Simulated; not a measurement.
Al3Sb2P, ordered on the zincblende lattice (Imm2) with 6 atoms a cell was put through the program (plane waves). It starts from a guessed cell.

Structure:
```cif
data_structure
_symmetry_space_group_name_H-M 'P 1'
_symmetry_Int_Tables_number 1
_cell_length_a 6.9283
_cell_length_b 6.9283
_cell_length_c 6.9283
_cell_angle_alpha 146.443
_cell_angle_beta 60.000
_cell_angle_gamma 131.810
_cell_volume 135.77
loop_
_atom_site_label
_atom_site_type_symbol
_atom_site_fract_x
_atom_site_fract_y
_atom_site_fract_z
_atom_site_occupancy
P1 P 0.00000 0.00000 0.00000 1
Al1 Al 0.25000 0.75000 0.50000 1
Sb1 Sb 0.33333 0.00000 0.33333 1
Al2 Al 0.58333 0.75000 0.83333 1
Sb2 Sb 0.66667 0.00000 0.66667 1
Al3 Al 0.91667 0.75000 0.16667 1
```

Main lines of the log:
```
Functional definition: PBE
Crystal: 6 atoms, lattice volume = 135.772 Å³
Basis set: ecut = 420 eV, 2679 PW (Γ), FFT grids on a1+a2, a2, a2+a3
Bands: 28, of which v1, the nominal top of the filled ones, is band 22 counted from 1 (21 counted from 0)
Symmetry: 4 space group operations
Space group: Imm2 (ITA 44)
k-points: 95 of 512 (time reversal used)
preconditioner: auto → Resta (q_TF=auto, 2.261 Å⁻¹)  ε∞=4.6  [insulator: Δε(μ)=0.990 eV  σ=0.020 eV  ℏωp=15.6 eV]
relax step 1: F+E_penalty+E_count = -15337.17975017 eV  max|allowed force component| = 2.763e0 eV/Å  Δτ_max = 0.0000 Å  P = +15.592 GPa  Ω = 135.772 Å³
relax step 2: F+E_penalty+E_count = -15338.83415834 eV  max|allowed force component| = 3.141e-1 eV/Å  Δτ_max = 0.1949 Å  P = +1.910 GPa  Ω = 155.125 Å³
relax step 3: F+E_penalty+E_count = -15338.86552386 eV  max|allowed force component| = 5.203e-2 eV/Å  Δτ_max = 0.0409 Å  P = -0.690 GPa  Ω = 161.745 Å³
relax step 4: F+E_penalty+E_count = -15338.87349700 eV  max|allowed force component| = 3.000e-2 eV/Å  Δτ_max = 0.0109 Å  P = -0.039 GPa  Ω = 159.897 Å³
relax step 5: F+E_penalty+E_count = -15338.87363316 eV  max|allowed force component| = 5.717e-3 eV/Å  Δτ_max = 0.0030 Å  P = +0.012 GPa  Ω = 159.749 Å³
relax step 6: F+E_penalty+E_count = -15338.87363868 eV  max|allowed force component| = 1.510e-3 eV/Å  Δτ_max = 0.0007 Å  P = -0.000 GPa  Ω = 159.786 Å³
relax step 7: F+E_penalty+E_count = -15338.88356745 eV  max|allowed force component| = 2.215e-3 eV/Å  Δτ_max = 0.0000 Å  P = +0.077 GPa  Ω = 159.786 Å³  (SCF on a basis re-selected at this cell)
relax step 8: F+E_penalty+E_count = -15338.88357732 eV  max|allowed force component| = 1.013e-3 eV/Å  Δτ_max = 0.0001 Å  P = +0.002 GPa  Ω = 159.993 Å³
relax step 9: F+E_penalty+E_count = -15338.88361901 eV  max|allowed force component| = 1.022e-3 eV/Å  Δτ_max = 0.0000 Å  P = +0.002 GPa  Ω = 159.993 Å³  (SCF on a basis re-selected at this cell)
Free energy (F): -15338.883619 eV
Fermi energy:    6.410008 eV
--- Per-component energies (eV) ---
  E_band       = -412.453528
  E_kinetic    = 550.640704
  E_local      = -4169.200549
  E_nonlocal   = 792.375623
  E_hartree    = 1882.865517
  E_xc         = -455.305467
  E_vxc        = -337.256434
  E_paw        = -11126.130164
  E_vpaw       = -1014.743888
  E_ewald      = -2814.129276
--- Forces (eV/Å), atoms counted from 1 ---
  atom   1  P       0.00000      0.00000    -0.00102
  atom   2  Al      0.00000      0.00000      0.00067
  atom   3  Sb      0.00000      0.00097      0.00053
  atom   4  Al      0.00000      0.00088    -0.00035
  atom   5  Sb      0.00000    -0.00097      0.00053
  atom   6  Al      0.00000    -0.00088    -0.00035
--- Stress (GPa, compression-positive) ---
        0.001472       0.000000       0.000000
        0.000000       0.003661       0.000000
        0.000000       0.000000      -0.000317
  P = ⅓ Tr σ = 0.0016 GPa (0.016 kbar)
--- Relaxed structure (7 steps of the walk, 7 accepted, 2 SCFs on fresh bases) ---
  F+E_penalty+E_count = -15338.88361901 eV   max|allowed force component| = 1.022e-3 eV/Å
  cell:  # Å, volume = 159.9930 Å³
    - [-2.112513, 6.340450, 2.986217]
    - [2.112513, -6.340450, 2.986217]
    - [2.112513, 6.340450, -2.986217]
  atoms:
    - { symbol: P, position: [0.003160, 0.003160, 0.000000] }
    - { symbol: Al, position: [0.216264, 0.716264, 0.500000] }
    - { symbol: Sb, position: [0.333032, -0.002187, 0.335220] }
    - { symbol: Al, position: [0.614767, 0.767476, 0.847291] }
    - { symbol: Sb, position: [0.662593, -0.002187, 0.664780] }
    - { symbol: Al, position: [0.920185, 0.767476, 0.152709] }
```

Problem. Reconstruct the input.

Solution.
```yaml
crystal:
  # lattice and atoms as above
kpoints:
  mp_grid: { grid: [8, 8, 8] }
hamiltonian:
  xc: pbe
scf:
  occupations: { method: fermi_dirac, width: 0.02 }
relax:
  f_tol: 0.005
  cell: {}
```
The relax steps with a changing cell volume need the relax block with cell. Keys that only write grids to files are left aside. This is the file that was run, less any keys that only write grids; thresholds and some counts can't be read off the log exactly.

Command: `dft run input.yaml --threads 4 --pin off --max-ram 6451MiB --backend cpu --events-out ev --progress --plain --runs-dir out`. It took 97 s on 4 threads of Arm Neoverse V1, on a shared host, load about 0.4 per core; peak host memory 0.69 GiB.

(Calculated; spin-unpolarised; the phase may be known or hypothetical.)
